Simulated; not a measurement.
KH in the CsCl-type structure, relaxed with r2SCAN, was run in a plane-wave code under altered settings. All numbers are computed, without spin polarisation but where a row says otherwise.

```
K H
1.0
     3.36441    0.00000    0.00000
     0.00000    3.36441    0.00000
     0.00000    0.00000    3.36441
K H
1 1
Direct
  0.00000 0.00000 0.00000
  0.50000 0.50000 0.50000
```

The base run's other keys:
```yaml
kpoints:
  mp_grid: { grid: [4, 4, 4] }
hamiltonian:
  xc: hse06
scf:
  occupations: { method: fixed }
  n_extra_bands: 4
```

It takes 10 iterations with 739 plane waves at 420 eV and 10 k points, and leaves a mean stress of +0.42 GPa. The gap over this mesh is 3.197 eV.

Outcomes, with energy and stress as changes against the base:
```
                                     setting    outcome  ΔF (meV/atom)  Δ mean stress (GPa)  gap on the mesh (eV)  iterations
    PBE hybrid, exx coeff 0.3, omega 0.1 1/Å  converged              –                 -0.1                 3.782          10
PBE hybrid, exx coeff 0.15, omega 0.2078 1/Å  converged              –                 +0.1                 2.810           9
      PBE hybrid, exx coeff 0.75, unscreened  converged              –                 -0.7                 7.398          15
                          hamiltonian.xc: hf  converged              –                 +2.3                 9.754          17
      scf.occupations: methfessel_paxton 1.5  converged           +5.7                 -0.1                 3.195          13
```
A dash marks a value that wasn't obtained or can't be compared. Stress is positive in compression.

- PBE hybrid, exx coeff 0.3, omega 0.1 1/Å. That is 30 % exact exchange, screened with ω = 0.1 1/Å, against HSE06's 25 % screened at 0.208 1/Å. The mean stress moves by -0.1 GPa and the gap on the mesh by +0.585 eV (to 3.782). Totals of different functionals aren't comparable. The program warns that on this mesh the truncation of the exchange isn't bounded, so part of the change can be an error of the mesh.
- PBE hybrid, exx coeff 0.15, omega 0.2078 1/Å. That is 15 % exact exchange, screened with ω = 0.2078 1/Å, against HSE06's 25 % screened at 0.208 1/Å. The mean stress moves by +0.1 GPa and the gap on the mesh by -0.387 eV (to 2.810). Totals of different functionals aren't comparable.
- PBE hybrid, exx coeff 0.75, unscreened. That is 75 % exact exchange, at all ranges, against HSE06's 25 % screened at 0.208 1/Å. The mean stress moves by -0.7 GPa and the gap on the mesh by +4.201 eV (to 7.398). Totals of different functionals aren't comparable.
- hamiltonian.xc: hf. The mean stress moves by +2.3 GPa and the gap on the mesh by +6.557 eV (to 9.754). It's another functional on the same cell, so totals aren't comparable.

The program warns that its thresholds are loose for a hybrid's stress.

The meshes of the hybrids are coarse, so their gaps aren't converged to the digits shown.

Run times: 6 timed runs behind this (inputs of 2 atoms) needed 2.8 to 3.9 s of wall time each (median 3 s), on 4 threads (processor not recorded). Among them: HSE06 single point, 3 s. Launch command: `dft run input.yaml --threads 4 --pin off --max-ram 3686MiB --backend cpu --events-out ev --progress --plain --runs-dir out`. The program was a development build.
